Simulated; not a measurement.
# BaSnO3: the cost of one run

Program: an electronic-structure code. Level of theory: DFT PBE, scalar-relativistic, plane waves, PAW. These are calculated values, not measurements.

### 1 The starting structure

It takes space group Pm-3m (No. 221, cubic). The conventional cell has a = 4.176 Å, b = 4.176 Å, c = 4.176 Å, α = 90.00°, β = 90.00°, γ = 90.00°. Ba (site symmetry m-3m) has 12 O at 2.95 Å as nearest neighbours. Around Sn (site symmetry m-3m) lie 6 O at 2.09 Å. O (site symmetry 4/mmm) has 2 Sn at 2.09 Å and 4 Ba at 2.95 Å as nearest neighbours.

Structure file:

```cif
data_structure
_symmetry_space_group_name_H-M 'P 1'
_symmetry_Int_Tables_number 1
_cell_length_a 4.1758
_cell_length_b 4.1758
_cell_length_c 4.1758
_cell_angle_alpha 90.000
_cell_angle_beta 90.000
_cell_angle_gamma 90.000
_cell_volume 72.82
loop_
_atom_site_label
_atom_site_type_symbol
_atom_site_fract_x
_atom_site_fract_y
_atom_site_fract_z
_atom_site_occupancy
Ba1 Ba 0.50000 0.50000 0.50000 1
Sn1 Sn 0.00000 0.00000 0.00000 1
O1 O 0.50000 0.00000 0.00000 1
O2 O 0.00000 0.50000 0.00000 1
O3 O 0.00000 0.00000 0.50000 1
```

This cell was relaxed beforehand with the same method: volume 14.56 Å³/atom, gap on the mesh 0.48 eV.

The host's static dielectric tensor, from an earlier linear-response run, has a mean of 24.64.

### 2 Reference: the perfect crystal in the supercell

File input.yaml:

```yaml
crystal:
  lattice:
    - [-4.175815104, 4.175815104, -8.351630208]
    - [4.175815104, 8.351630208, 4.175815104]
    - [8.351630208, -4.175815104, -4.175815104]
  atoms:
    - { symbol: Ba, position: [0.8928571429, 0.3214285714, 0.0357142857] }
    - { symbol: Ba, position: [0.8214285714, 0.5357142857, 0.3928571429] }
    - { symbol: Ba, position: [0.4642857143, 0.6071428571, 0.1785714286] }
    - { symbol: Ba, position: [0.6785714286, 0.9642857143, 0.1071428571] }
    - { symbol: Ba, position: [0.5357142857, 0.3928571429, 0.8214285714] }
    - { symbol: Ba, position: [0.1785714286, 0.4642857143, 0.6071428571] }
    - { symbol: Ba, position: [0.75, 0.75, 0.75] }
    - { symbol: Ba, position: [0.3928571429, 0.8214285714, 0.5357142857] }
    - { symbol: Ba, position: [0.0357142857, 0.8928571429, 0.3214285714] }
    - { symbol: Ba, position: [0.6071428571, 0.1785714286, 0.4642857143] }
    - { symbol: Ba, position: [0.25, 0.25, 0.25] }
    - { symbol: Ba, position: [0.1071428571, 0.6785714286, 0.9642857143] }
    - { symbol: Ba, position: [0.3214285714, 0.0357142857, 0.8928571429] }
    - { symbol: Ba, position: [0.9642857143, 0.1071428571, 0.6785714286] }
    - { symbol: Sn, position: [0.0, 0.0, 0.0] }
    - { symbol: Sn, position: [0.9285714286, 0.2142857143, 0.3571428571] }
    - { symbol: Sn, position: [0.5714285714, 0.2857142857, 0.1428571429] }
    - { symbol: Sn, position: [0.7857142857, 0.6428571429, 0.0714285714] }
    - { symbol: Sn, position: [0.6428571429, 0.0714285714, 0.7857142857] }
    - { symbol: Sn, position: [0.2857142857, 0.1428571429, 0.5714285714] }
    - { symbol: Sn, position: [0.8571428571, 0.4285714286, 0.7142857143] }
    - { symbol: Sn, position: [0.5, 0.5, 0.5] }
    - { symbol: Sn, position: [0.1428571429, 0.5714285714, 0.2857142857] }
    - { symbol: Sn, position: [0.7142857143, 0.8571428571, 0.4285714286] }
    - { symbol: Sn, position: [0.3571428571, 0.9285714286, 0.2142857143] }
    - { symbol: Sn, position: [0.2142857143, 0.3571428571, 0.9285714286] }
    - { symbol: Sn, position: [0.4285714286, 0.7142857143, 0.8571428571] }
    - { symbol: Sn, position: [0.0714285714, 0.7857142857, 0.6428571429] }
    - { symbol: O, position: [0.9642857143, 0.1071428571, 0.1785714286] }
    - { symbol: O, position: [0.8928571429, 0.3214285714, 0.5357142857] }
    - { symbol: O, position: [0.5357142857, 0.3928571429, 0.3214285714] }
    - { symbol: O, position: [0.75, 0.75, 0.25] }
    - { symbol: O, position: [0.6071428571, 0.1785714286, 0.9642857143] }
    - { symbol: O, position: [0.25, 0.25, 0.75] }
    - { symbol: O, position: [0.8214285714, 0.5357142857, 0.8928571429] }
    - { symbol: O, position: [0.4642857143, 0.6071428571, 0.6785714286] }
    - { symbol: O, position: [0.1071428571, 0.6785714286, 0.4642857143] }
    - { symbol: O, position: [0.6785714286, 0.9642857143, 0.6071428571] }
    - { symbol: O, position: [0.3214285714, 0.0357142857, 0.3928571429] }
    - { symbol: O, position: [0.1785714286, 0.4642857143, 0.1071428571] }
    - { symbol: O, position: [0.3928571429, 0.8214285714, 0.0357142857] }
    - { symbol: O, position: [0.0357142857, 0.8928571429, 0.8214285714] }
    - { symbol: O, position: [0.1071428571, 0.1785714286, 0.9642857143] }
    - { symbol: O, position: [0.0357142857, 0.3928571429, 0.3214285714] }
    - { symbol: O, position: [0.6785714286, 0.4642857143, 0.1071428571] }
    - { symbol: O, position: [0.8928571429, 0.8214285714, 0.0357142857] }
    - { symbol: O, position: [0.75, 0.25, 0.75] }
    - { symbol: O, position: [0.3928571429, 0.3214285714, 0.5357142857] }
    - { symbol: O, position: [0.9642857143, 0.6071428571, 0.6785714286] }
    - { symbol: O, position: [0.6071428571, 0.6785714286, 0.4642857143] }
    - { symbol: O, position: [0.25, 0.75, 0.25] }
    - { symbol: O, position: [0.8214285714, 0.0357142857, 0.3928571429] }
    - { symbol: O, position: [0.4642857143, 0.1071428571, 0.1785714286] }
    - { symbol: O, position: [0.3214285714, 0.5357142857, 0.8928571429] }
    - { symbol: O, position: [0.5357142857, 0.8928571429, 0.8214285714] }
    - { symbol: O, position: [0.1785714286, 0.9642857143, 0.6071428571] }
    - { symbol: O, position: [0.8214285714, 0.0357142857, 0.8928571429] }
    - { symbol: O, position: [0.75, 0.25, 0.25] }
    - { symbol: O, position: [0.3928571429, 0.3214285714, 0.0357142857] }
    - { symbol: O, position: [0.6071428571, 0.6785714286, 0.9642857143] }
    - { symbol: O, position: [0.4642857143, 0.1071428571, 0.6785714286] }
    - { symbol: O, position: [0.1071428571, 0.1785714286, 0.4642857143] }
    - { symbol: O, position: [0.6785714286, 0.4642857143, 0.6071428571] }
    - { symbol: O, position: [0.3214285714, 0.5357142857, 0.3928571429] }
    - { symbol: O, position: [0.9642857143, 0.6071428571, 0.1785714286] }
    - { symbol: O, position: [0.5357142857, 0.8928571429, 0.3214285714] }
    - { symbol: O, position: [0.1785714286, 0.9642857143, 0.1071428571] }
    - { symbol: O, position: [0.0357142857, 0.3928571429, 0.8214285714] }
    - { symbol: O, position: [0.25, 0.75, 0.75] }
    - { symbol: O, position: [0.8928571429, 0.8214285714, 0.5357142857] }
basis:
  ecutwfc: 420
  xc_grid: 2
kpoints:
  mp_grid: { grid: [2, 2, 2], shift: [0.5, 0.5, 0.5] }
hamiltonian:
  xc: pbe
scf:
  occupations: { method: gaussian, width: 0.02 }
output:
  forces: true
  stress: true
  eigenvalues: true
```

Launch:

```bash
$ dft run input.yaml --threads 8 --pin off --max-ram 20480MiB --backend cpu --events-out ev --progress --plain --runs-dir out
```

Q: Estimate wall time and peak memory on 8 threads of Arm Neoverse V1, shared host.

About 12 s, with a peak of 3.7 GiB.
